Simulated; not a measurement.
input.yaml

```yaml
crystal:
  lattice:
    - [3.2108957463, 0.0, 0.0]
    - [0.0, 3.2108957463, 0.0]
    - [0.0, 0.0, 3.2108957463]
  atoms:
    - { symbol: Pb, position: [0.0, 0.0, 0.0] }
hamiltonian:
  xc: r2scan
  pseudopotentials:
    kind: paw
    paw:
      Pb: "pseudopotentials/Pb.paw"
basis:
  ecutwfc: 500
  fft_grid_basis: typed
kpoints:
  mp_grid: { grid: [11, 11, 11], shift: [0, 0, 0] }
magnetization:
  spin_polarized: false
scf:
  occupations: { method: fermi_dirac, width: 0.1 }
  lower_state_search: "off"
output:
  stress: true
  write_density: true
  write_potential: true
  elf: true
  volumetric_format: npy
```

Terminal output

```
Engine: dft, x86_64-unknown-linux-gnu
Pseudopotentials: kind: paw
Pseudopotential: Pb, paw, valence charge 14, recommended cutoff 500 eV (meta_gga) 
Functional definition: r2SCAN
  parameter k0 = 0.174
  parameter k1 = 0.065
  parameter a1 = 4.9479
  exchange = r2scan_x(k0 = k0, k1 = k1, a1 = a1)
  correlation = r2scan_c
Crystal: 1 atoms, lattice volume = 33.104 Å³
Basis set: ecut = 500 eV, 847 PW (Γ), exchange–correlation on 96×96×96 points (64 copies of the dense FFT grid, shifted against one another)
Bands: 11, of which v1, the nominal top of the filled ones, is band 7 counted from 1 (6 counted from 0)
Symmetry: 48 space group operations
Space group: Pm-3m (ITA 221), of the structure as read, at distance tolerance 3.2e-5 Å
k-points: 56 of 1331
Non-local potential: Pb, projectors of the file, l = 0: 2, l = 1: 2, l = 2: 2, l = 3: 2
PAW form: soft (Blöchl's): semilocal exchange-correlation on the pseudo side does not see the compensation charge
PAW frozen core: Pb, regenerated for the run's functional (the file was generated under x = pbe(κ = 0.804, μ = 0.2195149727645171), c = pbe(β = 0.06672455060314922))
PAW one-centre angular grid: Pb, 590 points (default); XC on 160 Gauss nodes
Initial density: superposition of atomic densities (neutral atoms: chi_scale 0, normalization atom), corrected by the library's trained network
Initial wavefunctions: pseudopotential atomic-orbital guess
Functional: x = r2scan, c = r2scan; τ floored in thin density (d = 2e-4 eV/Å³)
SCF iter   1: F=-11920.728478 eV  HF=-11920.732096 eV  |F-HF|=3.62e-3  |Δ(HF+E_count)|=         —  Δρ=7.15e-3  dr2=1.07e-2  dr2_τ=1.61e-3  ethr=1.77e-3  ⟨swp⟩=5.7  Hψ=4154  notcnv=0
SCF iter   2: F=-11920.731069 eV  HF=-11920.732576 eV  |F-HF|=1.51e-3  |Δ(HF+E_count)|=   4.80e-4  Δρ=3.41e-3  dr2=2.75e-3  dr2_τ=6.17e-5  ethr=7.62e-5  ⟨swp⟩=2.8  Hψ=1512  notcnv=0  defer=1
SCF iter   3: F=-11920.731886 eV  HF=-11920.731877 eV  |F-HF|=9.49e-6  |Δ(HF+E_count)|=   6.99e-4  Δρ=2.37e-4  dr2=1.92e-5  dr2_τ=3.24e-6  ethr=1.97e-5  ⟨swp⟩=2.0  Hψ=999  notcnv=0  defer=1
SCF iter   4: F=-11920.731895 eV  HF=-11920.731893 eV  |F-HF|=1.53e-6  |Δ(HF+E_count)|=   1.64e-5  Δρ=6.72e-5  dr2=2.01e-6  dr2_τ=1.16e-7  ethr=1.37e-7  ⟨swp⟩=2.0  Hψ=746  notcnv=0  defer=1
SCF iter   5: F=-11920.731895 eV  HF=-11920.731895 eV  |F-HF|=8.23e-8  |Δ(HF+E_count)|=   1.60e-6  Δρ=2.12e-5  dr2=1.59e-7  dr2_τ=8.68e-9  ethr=1.44e-8  ⟨swp⟩=2.1  Hψ=728  notcnv=0  defer=1
SCF iter   6: F=-11920.731895 eV  HF=-11920.731895 eV  |F-HF|=2.68e-9  |Δ(HF+E_count)|=   9.55e-8  Δρ=5.93e-6  dr2=9.70e-9  dr2_τ=2.39e-10  ethr=7.14e-10  ⟨swp⟩=9.8  Hψ=4140  notcnv=0
SCF 1 converged in 6 iterations: F = -11920.731895 eV  dr2 = 9.70e-9
SCF converged after 6 iterations
Free energy (F): -11920.731895 eV
Harris-Foulkes:  -11920.731895 eV  (|F-HF|=2.68e-9)
Internal energy: -11920.709804 eV  (E = F + TS)
E sigma→0 (E₀):  -11920.720849 eV
Entropy (-TS):   -0.022091 eV (-22.091 meV/atom)
Fermi energy:    9.302132 eV
--- Per-component energies (eV) ---
  E_band       = -63.959502
  E_kinetic    = 289.006295
  E_local      = -1119.242169  (includes V_loc(G=0)·N_el)
  E_nonlocal   = 350.545083
  E_hartree    = 447.754833
  E_xc         = -207.348644
  E_vxc        = -144.217558  (∫ρ·V_xc dr)
  E_paw        = -10435.419180  (= ΣΔE_a)
  E_vpaw       = -346.284611  (= ΣTr[D̂ρ^β])
  E_aug_tail   = 0.000019  (compensation charges beyond the density's cutoff)
  E_vtau       = 10.727671  (kinetic-family band-sum trace: ∫τ·v_τ [+ j·A + Jᵃ·Aᵃ] dr)
  E_ewald      = -1246.971544
  E_core_change = 0.965502  (= ΣΔE_core)
  E_smearing   = -0.022091  (= −TS)
  E_closure    = 0.000000  (closes the sum)
  Σ components = -11920.731895   (vs F -11920.731895, Δ=0.00e0)
--- Stress (GPa, compression-positive) ---
        0.189581       0.000000       0.000000
       -0.000000       0.189581       0.000000
        0.000000      -0.000000       0.189581
  P = ⅓ Tr σ = 0.1896 GPa (1.896 kbar)
--- Band table (eV; the first three rows and the last of 56) ---
  k-point 0: bands = ["-8.5503", "-8.5503", "-7.9011", "-7.9011", "-7.9011", "-2.4601", "14.6028", "14.6028", "14.6028", "18.0729", "19.2397"]
  k-point 1: bands = ["-8.5476", "-8.5117", "-7.9152", "-7.9152", "-7.8999", "-2.3360", "13.1436", "14.7476", "14.7476", "18.4746", "19.3104"]
  k-point 2: bands = ["-8.5402", "-8.4090", "-7.9528", "-7.9528", "-7.8968", "-1.9645", "10.7878", "15.1627", "15.1627", "18.8072", "19.5238"]
  k-point 55: bands = ["-8.2780", "-8.2767", "-8.2767", "-7.6994", "-7.6994", "5.0042", "9.5758", "9.5758", "9.7497", "15.7091", "16.4176"]
```

Launched by

```sh
dft run input.yaml --threads 1 --pin off --max-ram 3584MiB --backend cpu --events-out ev --progress --plain --runs-dir out
```

On 1 thread of Intel(R) Xeon(R) Platinum 8259CL CPU @ 2.50GHz (Skylake/Cascade Lake) (shared host) this took about 6.4 s of wall time and 6.2 s of CPU time.
